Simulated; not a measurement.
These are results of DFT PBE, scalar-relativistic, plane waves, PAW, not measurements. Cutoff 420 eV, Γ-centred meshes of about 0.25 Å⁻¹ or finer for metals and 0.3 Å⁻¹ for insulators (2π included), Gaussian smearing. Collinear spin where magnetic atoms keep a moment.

All energies are static (0 K, no zero-point motion).

Two relaxed structures of TaNb2O5:

A. (ferromagnetic moments up to 0.5 μB)

```yaml
crystal:
  lattice:
    - [1.82925, 1.05612, 7.26063]
    - [-1.82925, 1.05612, 7.26063]
    - [0.00000, -2.11223, 7.26063]
  atoms:
    - { symbol: Ta, position: [0.50000, 0.50000, 0.50000] }
    - { symbol: Nb, position: [0.70523, 0.70523, 0.70523] }
    - { symbol: Nb, position: [0.29476, 0.29476, 0.29476] }
    - { symbol: O, position: [0.40044, 0.40044, 0.40044] }
    - { symbol: O, position: [0.80412, 0.80412, 0.80412] }
    - { symbol: O, position: [0.59956, 0.59956, 0.59956] }
    - { symbol: O, position: [0.19588, 0.19588, 0.19588] }
    - { symbol: O, position: [0.00000, 0.00000, 0.00000] }
```

B. (no moments)

```yaml
crystal:
  lattice:
    - [1.89790, -4.76620, 0.00000]
    - [1.89790, 4.76620, 0.00000]
    - [0.00000, 0.00000, 11.48374]
  atoms:
    - { symbol: Ta, position: [0.80941, 0.19059, 0.25000] }
    - { symbol: Ta, position: [0.19059, 0.80941, 0.75000] }
    - { symbol: Nb, position: [0.13506, 0.86494, 0.02917] }
    - { symbol: Nb, position: [0.13506, 0.86494, 0.47083] }
    - { symbol: Nb, position: [0.86494, 0.13506, 0.52917] }
    - { symbol: Nb, position: [0.86494, 0.13506, 0.97083] }
    - { symbol: O, position: [0.95582, 0.04418, 0.13644] }
    - { symbol: O, position: [0.95582, 0.04418, 0.36356] }
    - { symbol: O, position: [0.04418, 0.95582, 0.63644] }
    - { symbol: O, position: [0.04418, 0.95582, 0.86356] }
    - { symbol: O, position: [0.32327, 0.67673, 0.90467] }
    - { symbol: O, position: [0.67673, 0.32327, 0.40467] }
    - { symbol: O, position: [0.67673, 0.32327, 0.09533] }
    - { symbol: O, position: [0.32327, 0.67673, 0.59533] }
    - { symbol: O, position: [0.74918, 0.25082, 0.75000] }
    - { symbol: O, position: [0.25082, 0.74918, 0.25000] }
```

Task: Which would you expect to be lower, and how large is the difference?

Result: B is lower, by 75 meV/atom. A has space group R-3m (No. 166), 10.5 Å³/atom and no gap on its mesh; B has space group Cmcm (No. 63), 13.0 Å³/atom and no gap. Counting O atoms around Nb and Ta (those within 1.25 times the shortest such distance or 1.15 times the sum of covalent radii; a plus sign parts nearer from farther groups), A has Ta 8, Nb 8 and B has Ta 4+2, Nb 5. Their magnetic states differ too. The lower one is the more open, so pressure narrows the difference. Both come from trial cells of a structure search, whose lowest cell (Cm, 11.9 Å³/atom) lies 82 meV/atom below the lower of the two.

Spin–orbit coupling, which can matter for Ta, is left out. The magnetic state reached may not be the lowest. Trial moments fell under 0.15 μB along the way in Cmcm; another start might hold them. Cells relaxed within their symmetry can be saddle points. Some structure types and database cells were kept out of the candidates from the start, so a known form may be missing.

Wall time of the runs, where recorded: PBE single point (2 runs, 16 atoms), 1.9 to 2.3 min each; PBE cell relaxation (3 runs, 8 to 16 atoms), 5.7 to 12 min each. They ran on one thread of Intel Xeon at 2.7 GHz. Launch command: `dft run input.yaml --threads 1 --pin off --max-ram 2560MiB --backend cpu --events-out ev --progress --plain --runs-dir out`. This isn't a like-for-like benchmark. The hosts were shared with other jobs. The program was a development build.
